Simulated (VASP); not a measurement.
Crystal: BaCu.

```
Ba Cu
1.0
     0.00000    2.98757    2.98757
     2.98757    0.00000    2.98757
     2.98757    2.98757    0.00000
Ba Cu
1 1
Cartesian
  0.0000 0.0000 0.0000
  2.9876 2.9876 2.9876
```

The cell was built by a generator and needn't be a form met in nature.

Base run:

```yaml
Program: VASP 6.6.1
Functional: PBE
Potentials_or_basis: VASP PAW PBE potentials, release 64 (Ba_sv, Cu)
Cutoff: 520 eV
k_mesh: 8 × 8 × 8
Occupations: fermi-dirac, width 0.05 eV
Spin: no spin polarisation
```

Its results: pressure 11.9 GPa.

Problem. The run is repeated on the same cell with these changes: functional from PBE to BLYP. What comes out?

Solution. Pressure 15.2 GPa.

BLYP binds less tightly than PBE, so the same cell stands under more pressure.

Caveats: the PAW data sets were made with another functional, which shifts forces and pressure a little (some runs).

Wall-clock times with 2 atoms in the input: PBE band structure, 81 s; BLYP band structure, 1.9 min. They ran on one MPI rank of Intel Xeon Platinum 8488C (Sapphire Rapids). Each time covers all that its run computed. The hosts were shared with other jobs, which can slow a run.
